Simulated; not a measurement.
Method: DFT PBE, scalar-relativistic, plane waves, PAW. Settings: cutoff 420 eV, Γ-centred meshes spaced at most about 0.3 Å⁻¹, and about 0.25 Å⁻¹ or finer for metals (2π included), Gaussian smearing. No spin polarisation.

Temperature and zero-point effects are left out.

Two forms of Sn₂Sb₃Te₂ were relaxed alike.

A.

```xyz
7
Lattice="2.1944 1.2669 13.0526 -2.1944 1.2669 13.0526 0.0000 -2.5339 13.0526" Properties=species:S:1:pos:R:3 pbc="T T T"
Sn    0.0000    0.0000   16.9675
Sn    0.0000    0.0000   22.1904
Sb    0.0000    0.0000    0.0000
Sb    0.0000    0.0000    5.5168
Sb    0.0000    0.0000   33.6410
Te    0.0000    0.0000   27.9515
Te    0.0000    0.0000   11.2064
```

B.

```xyz
7
Lattice="2.1473 1.2398 13.7231 -2.1473 1.2398 13.7231 0.0000 -2.4795 13.7231" Properties=species:S:1:pos:R:3 pbc="T T T"
Sn    0.0000    0.0000   23.6689
Sn    0.0000    0.0000   17.5003
Sb    0.0000    0.0000    0.0000
Sb    0.0000    0.0000   29.2567
Sb    0.0000    0.0000   11.9125
Te    0.0000    0.0000   35.6880
Te    0.0000    0.0000    5.4812
```

Question: Which arrangement of the elements on these sites is preferred, and by what margin?

Answer: B is lower, by 22 meV/atom. The two share one framework of sites and differ in which element sits where. A has space group R-3m (No. 166), 31.1 Å³/atom and no gap on its mesh; B has space group R-3m (No. 166), 31.3 Å³/atom and no gap. Counting Sb or Te atoms around Sn (for each partner element, those within 1.25 times its shortest distance or 1.15 times the sum of covalent radii, where it is the nearest in units of that sum or under 1.3), A and B both have Sn 6. Both come from invented guesses. The lowest form computed isn't among them: it has space group R-3m (No. 166), 31.2 Å³/atom and lies 17 meV/atom below the best shown.

The k mesh leaves some 4 meV/atom of noise in the energy of each metallic cell. Weakly bound directions are ill-defined at this level, which has no dispersion term (R-3m at 31.3 Å³/atom), and this can change margins and order among such cells. Spin–orbit coupling, which can matter for Sb and Te, is left out. In R-3m at 31.1 Å³/atom, R-3m at 31.3 Å³/atom an odd number of electrons in the primitive cell allows no gap without spin; a larger cell or a magnetic state could open one. Cells relaxed within their symmetry can be saddle points.
